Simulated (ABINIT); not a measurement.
# PtS (P-6m2) in ABINIT: convergence with cutoff

Aim: find how far cutoff must go before the results for PtS settle, at LDA. This setting moves, with any that are tied to it; all else stays.

All numbers are computed with ABINIT 10.8.3 (patched build); they aren't measurements. Logs are shortened: lines on timing, memory, paths and dates and some standing lists are left out, and cuts for length are marked. The log counts tension as positive stress, the text compression.

### Step 1. The crystal as given

The structure is hexagonal, space group P-6m2 (No. 187). The conventional cell has a = 3.529 Å, b = 3.529 Å, c = 3.444 Å, α = 90.00°, β = 90.00°, γ = 120.00°. Pt (site symmetry -6m2) is surrounded by 6 S at 2.67 Å. Around S (site symmetry -6m2) lie 6 Pt at 2.67 Å.

The cell comes from a database or a generator and needn't be the stable form of this composition.

### Step 2. With cutoff 8 Ha

File run.abi:

```
# Pseudopotentials
pp_dirpath "./"
pseudos "Pt.LDA_PW-JTH.xml, S.LDA_PW-JTH.xml"

# Structure
acell 3*1.0
rprim
     6.6683923784     0.0000000000     0.0000000000
    -3.3341961892     5.7749972165     0.0000000000
     0.0000000000     0.0000000000     6.5080205818
ntypat 2
znucl 78 16
natom 2
typat 1 2
xred
     0.0000000000     0.0000000000     0.0000000000
     0.6666666667     0.3333333333     0.5000000000

# Plane-wave basis
ecut 217.691090 eV
pawecutdg 54.0

# k points
kptopt 1
ngkpt 9 9 8
nshiftk 1
shiftk 0.0 0.0 0.0

# Exchange and correlation
ixc 7

# Bands and occupations
nband 12
occopt 3
tsmear 0.00183747

# SCF cycle
nstep 100
tolvrs 1.0e-9

# Output
iomode 3
prtwf 0
prtden 0
prteig 0
prtebands 0
```

Potentials or basis: JTH PAW LDA v2.0.

Launch:

```
$ abinit run.abi > log 2>&1
```

run.abo:

```text
.Version 10.8.3 of ABINIT
 Symmetries : space group P-6 m 2 (#187); Bravais hP (primitive hexag.)
================================================================================
 Values of the parameters that define the memory need of the present run
     intxc =       0    ionmov =       0      iscf =      17    lmnmax =      18
     lnmax =       6     mgfft =      18  mpssoang =       3    mqgrid =    3001
     natom =       2  nloc_mem =       2    nspden =       1   nspinor =       1
    nsppol =       1      nsym =      12    n1xccc =       1    ntypat =       2
    occopt =       3   xclevel =       1
       mpw =         290          nfft =        5832          nkpt =          60
 PAW method is used; the additional fine FFT grid is defined by:
   mgfftf=        48    nfftf =    103680
================================================================================
================================================================================

--------------------------------------------------------------------------------
------------- Echo of variables that govern the present computation ------------
--------------------------------------------------------------------------------
 -outvars: echo values of preprocessed input variables --------
            acell      1.0000000000E+00  1.0000000000E+00  1.0000000000E+00 Bohr
              amu      1.95080000E+02  3.20660000E+01
             ecut      8.00000000E+00 Hartree
                       outvar_i_n : Printing only first  50 k-points.
              ixc           7
                       outvar_i_n : Printing only first  50 k-points.
         kptrlatt        9    0    0      0    9    0      0    0    8
          kptrlen      5.20641647E+01
            natom           2
            nband          12
            ngfft          18      18      18
          ngfftdg          48      48      45
             nkpt          60
            nstep         100
             nsym          12
           ntypat           2
                       prtocc : prtvol=0, do not print more k-points.
           occopt           3
        pawecutdg      5.40000000E+01 Hartree
           prtden           0
        prtebands           0
           prteig           0
            prtwf           0
            rprim      6.6683923784E+00  0.0000000000E+00  0.0000000000E+00
                      -3.3341961892E+00  5.7749972165E+00  0.0000000000E+00
                       0.0000000000E+00  0.0000000000E+00  6.5080205818E+00
          spgroup         187
           tolvrs      1.00000000E-09
           tsmear      1.83747000E-03 Hartree
            typat      1  2
           useylm           1
                       outvars : Printing only first  50 k-points.
           xangst      0.0000000000E+00  0.0000000000E+00  0.0000000000E+00
                       1.7643806388E+00  1.0186656393E+00  1.7219480888E+00
            xcart      0.0000000000E+00  0.0000000000E+00  0.0000000000E+00
                       3.3341961892E+00  1.9249990722E+00  3.2540102909E+00
             xred      0.0000000000E+00  0.0000000000E+00  0.0000000000E+00
                       6.6666666667E-01  3.3333333333E-01  5.0000000000E-01
            znucl       78.00000   16.00000

[... 127 lines left out ...]
       0.666666666667      0.333333333333      0.500000000000
 rms dE/dt=  2.2513E-25; max dE/dt=  5.5145E-25; dE/dt below (all hartree)
    1       0.000000000000      0.000000000000      0.000000000000
    2       0.000000000000      0.000000000000      0.000000000000

 cartesian coordinates (angstrom) at end:
    1      0.00000000000000     0.00000000000000     0.00000000000000
    2      1.76438063880729     1.01866563930894     1.72194808881993

 cartesian forces (hartree/bohr) at end:
    1     -0.00000000000000    -0.00000000000000    -0.00000000000000
    2      0.00000000000000     0.00000000000000    -0.00000000000000
 frms,max,avg= 2.7565552E-26 4.1348327E-26   0.000E+00  0.000E+00  0.000E+00 h/b

 cartesian forces (eV/Angstrom) at end:
    1     -0.00000000000000    -0.00000000000000    -0.00000000000000
    2      0.00000000000000     0.00000000000000    -0.00000000000000
 frms,max,avg= 1.4174777E-24 2.1262165E-24   0.000E+00  0.000E+00  0.000E+00 e/A
 length scales=  1.000000000000  1.000000000000  1.000000000000 bohr
              =  0.529177210544  0.529177210544  0.529177210544 angstroms
 Fermi (or HOMO) energy (hartree) =   0.24182   Average Vxc (hartree)=  -0.40732
 Eigenvalues (hartree) for nkpt=  60  k points:
 kpt#   1, nband= 12, wtk=  0.00154, kpt=  0.0000  0.0000  0.0000 (reduced coord)
  -0.29720    0.09432    0.09432    0.10177    0.15005    0.16621    0.16621    0.24950
   0.25862    0.25862    0.53721    0.54538
      occupation numbers for kpt#   1
   2.00000    2.00000    2.00000    2.00000    2.00000    2.00000    2.00000    0.03010
   0.00021    0.00021    0.00000    0.00000
 prteigrs : prtvol=0 or 1, do not print more k-points.

--- !EnergyTerms
iteration_state     : {dtset: 1, }
comment             : Components of total free energy in Hartree
kinetic             :  1.22252110970249E+01
hartree             :  4.49994036488887E+00
xc                  : -6.39355471453740E+00
Ewald energy        : -3.75943932918918E+01
psp_core            :  2.13870587697422E+00
local_psp           : -1.70895444636222E+01
PAW spherical_terms :  4.71262655495254E+00
internal            : -3.75010085762109E+01
'-kT*entropy'       : -2.90276708701166E-04
total_energy        : -3.75012988529196E+01
total_energy_eV     : -1.02046232781276E+03
...

--- !EnergyTermsDC
iteration_state     : {dtset: 1, }
comment             : '"Double-counting" decomposition of free energy'
band_energy         :  1.26501752418783E+00
Ewald energy        : -3.75943932918918E+01
psp_core            :  2.13870587697422E+00
xc_dc               : -3.96545620255486E+00
PAW spherical_terms :  6.55107699880673E-01
internal            : -3.75010183934040E+01
'-kT*entropy'       : -2.90276708701166E-04
total_energy_dc     : -3.75013086701127E+01
total_energy_dc_eV  : -1.02046259495219E+03
...

--- !EnergyTermsWithPAWCore
iteration_state     : {dtset: 1, }
comment             : 'Components of total free energy, including PAW core contributions'
Total energy        : -1.88014632299536E+04
Total energy DC     : -1.88014632397708E+04
Total energy (eV)   : -5.11613877939877E+05
Total energy DC (eV): -5.11613878207016E+05
...

 Cartesian components of stress tensor (hartree/bohr^3)
  sigma(1 1)=  6.71796356E-04  sigma(3 2)=  0.00000000E+00
  sigma(2 2)=  6.71796311E-04  sigma(3 1)=  0.00000000E+00
  sigma(3 3)=  8.29248451E-04  sigma(2 1)=  0.00000000E+00

-Cartesian components of stress tensor (GPa)         [Pressure= -2.1309E+01 GPa]
- sigma(1 1)=  1.97649312E+01  sigma(3 2)=  0.00000000E+00
- sigma(2 2)=  1.97649298E+01  sigma(3 1)=  0.00000000E+00
- sigma(3 3)=  2.43973318E+01  sigma(2 1)=  0.00000000E+00

== END DATASET(S) ==============================================================
================================================================================

 -outvars: echo values of variables after computation  --------
            acell      1.0000000000E+00  1.0000000000E+00  1.0000000000E+00 Bohr
           etotal     -3.7501308670E+01
            fcart     -4.1348327334E-26 -2.3872467857E-26 -0.0000000000E+00
                       4.1348327334E-26  2.3872467857E-26 -0.0000000000E+00
            rprim      6.6683923784E+00  0.0000000000E+00  0.0000000000E+00
                      -3.3341961892E+00  5.7749972165E+00  0.0000000000E+00
                       0.0000000000E+00  0.0000000000E+00  6.5080205818E+00
           strten      6.7179635645E-04  6.7179631053E-04  8.2924845132E-04
                       0.0000000000E+00  0.0000000000E+00  0.0000000000E+00
           xangst      0.0000000000E+00  0.0000000000E+00  0.0000000000E+00
                       1.7643806388E+00  1.0186656393E+00  1.7219480888E+00
             xred      0.0000000000E+00  0.0000000000E+00  0.0000000000E+00
                       6.6666666667E-01  3.3333333333E-01  5.0000000000E-01
 Calculation completed.
```

Run time: 7.1 s. Hardware: 1 thread of Arm Neoverse V2, shared host; peak memory 0.09 GiB.

What came out:

```
Free energy                                           : -1020.4626 eV
Band gap on the k mesh                                : none (metal or under the smearing width)
Valence electrons inside the program's atomic spheres : Pt 8.39; S 3.40
```

### Step 3. With cutoff 10 Ha

run.abi: that of step 2 with these lines changed.

```diff
@@ -19,3 +19,3 @@
 # Plane-wave basis
-ecut 217.691090 eV
+ecut 272.113862 eV
 pawecutdg 54.0
```

Potentials or basis: JTH PAW LDA v2.0.

Launch:

```
$ abinit run.abi > log 2>&1
```

Run time: 9.2 s. Hardware: 1 thread of Arm Neoverse V2, shared host; peak memory 0.09 GiB.

It converged, with:

```yaml
Free_energy: -1020.8145 eV
Band_gap_on_the_k_mesh: none (metal or under the smearing width)
Valence_electrons_inside_the_program's_atomic_spheres: Pt 8.37; S 3.40
```

### Step 4. With cutoff 12 Ha

run.abi: that of step 3 with these lines changed.

```diff
@@ -19,3 +19,3 @@
 # Plane-wave basis
-ecut 272.113862 eV
+ecut 326.536635 eV
 pawecutdg 54.0
```

Launch:

```
$ abinit run.abi > log 2>&1
```

Run time: 15 s. Hardware: 1 thread of Arm Neoverse V2, shared host; peak memory 0.1 GiB.

The run converged. Its results:

```
Free energy                                           : -1020.9673 eV
Band gap on the k mesh                                : none (metal or under the smearing width)
Valence electrons inside the program's atomic spheres : Pt 8.37; S 3.39
```

### Step 5. With cutoff 14 Ha

run.abi: that of step 4 with these lines changed.

```diff
@@ -19,3 +19,3 @@
 # Plane-wave basis
-ecut 326.536635 eV
+ecut 380.959407 eV
 pawecutdg 54.0
```

Launch:

```
$ abinit run.abi > log 2>&1
```

It took 16 s on 1 thread of Arm Neoverse V2, shared host; peak memory 0.1 GiB.

It converged, with:

| Property | Result |
| --- | --- |
| Free energy | -1021.0132 eV |
| Band gap on the k mesh | none (metal or under the smearing width) |
| Valence electrons inside the program's atomic spheres | Pt 8.37; S 3.39 |

### Step 6. With cutoff 17 Ha

run.abi: that of step 5 with these lines changed.

```diff
@@ -19,3 +19,3 @@
 # Plane-wave basis
-ecut 380.959407 eV
+ecut 462.593566 eV
 pawecutdg 54.0
```

Potentials or basis: JTH PAW LDA v2.0.

Launch:

```
$ abinit run.abi > log 2>&1
```

Wall time 22 s (1 thread of Arm Neoverse V2, shared host); peak memory 0.11 GiB.

It converged, with:

```yaml
Free_energy: -1021.0290 eV
Pressure: -19.9 GPa
Band_gap_on_the_k_mesh: none (metal or under the smearing width)
Valence_electrons_inside_the_program's_atomic_spheres: Pt 8.37; S 3.39
```

### Step 7. With cutoff 20 Ha

run.abi: that of step 6 with these lines changed.

```diff
@@ -19,3 +19,3 @@
 # Plane-wave basis
-ecut 462.593566 eV
+ecut 544.227725 eV
 pawecutdg 54.0
```

Launch:

```
$ abinit run.abi > log 2>&1
```

Wall time 30 s (1 thread of Arm Neoverse V2, shared host); peak memory 0.12 GiB.

It converged, with:

| Quantity | Value |
| --- | --- |
| Free energy | -1021.0405 eV |
| Pressure | -19.9 GPa |
| Band gap on the k mesh | none (metal or under the smearing width) |
| Valence electrons inside the program's atomic spheres | Pt 8.37; S 3.39 |

### Step 8. With cutoff 23 Ha

run.abi: that of step 7 with these lines changed.

```diff
@@ -19,3 +19,3 @@
 # Plane-wave basis
-ecut 544.227725 eV
+ecut 625.861884 eV
 pawecutdg 54.0
```

Launch:

```
$ abinit run.abi > log 2>&1
```

Wall time 33 s (1 thread of Arm Neoverse V2, shared host); peak memory 0.13 GiB.

It converged, with:

```
Free energy                                           : -1021.0445 eV
Pressure                                              : -19.8 GPa
Band gap on the k mesh                                : none (metal or under the smearing width)
Valence electrons inside the program's atomic spheres : Pt 8.37; S 3.39
```

### Step 9. With cutoff 27 Ha

run.abi: that of step 8 with these lines changed.

```diff
@@ -19,3 +19,3 @@
 # Plane-wave basis
-ecut 625.861884 eV
+ecut 734.707429 eV
 pawecutdg 54.0
```

Potentials or basis: JTH PAW LDA v2.0.

Launch:

```
$ abinit run.abi > log 2>&1
```

Wall time 38 s (1 thread of Arm Neoverse V2, shared host); peak memory 0.14 GiB.

Results (log left out):

* Free energy: -1021.0456 eV
* Pressure: -19.8 GPa
* Band gap on the k mesh: none (metal or under the smearing width)
* Valence electrons inside the program's atomic spheres: Pt 8.37; S 3.39

### Step 10. With cutoff 32 Ha

run.abi: that of step 9 with these lines changed.

```diff
@@ -19,3 +19,3 @@
 # Plane-wave basis
-ecut 734.707429 eV
+ecut 870.764360 eV
 pawecutdg 54.0
```

Launch:

```
$ abinit run.abi > log 2>&1
```

Wall time 63 s (1 thread of Arm Neoverse V2, shared host); peak memory 0.15 GiB.

Results (log left out):

```yaml
Free_energy: -1021.0467 eV
Pressure: -19.8 GPa
Band_gap_on_the_k_mesh: none (metal or under the smearing width)
Valence_electrons_inside_the_program's_atomic_spheres: Pt 8.37; S 3.39
```

### Step 11. Summary

```
cutoff  energy less the tightest run, at zero smearing (meV/atom)  SCF cycles  CPU time (s)  peak memory (GiB)
  8 Ha                                                     291.95          13           7.1               0.09
 10 Ha                                                     116.07          14           9.2               0.09
 12 Ha                                                      39.67          15            15                0.1
 14 Ha                                                      16.72          15            16                0.1
 17 Ha                                                       8.84          15            22               0.11
 20 Ha                                                       3.09          15            30               0.12
 23 Ha                                                       1.12          15            33               0.13
 27 Ha                                                       0.53          14            38               0.14
 32 Ha                                                       0.00          17            63               0.15
```

Against the tightest run, the energy stays within 1 meV/atom from 27 Ha on. The tightest run that finished is the yardstick and may itself not be fully converged.

Caveats: so large a pressure means that the cell lies far from this level's equilibrium, or that cutoff or potentials fall short.
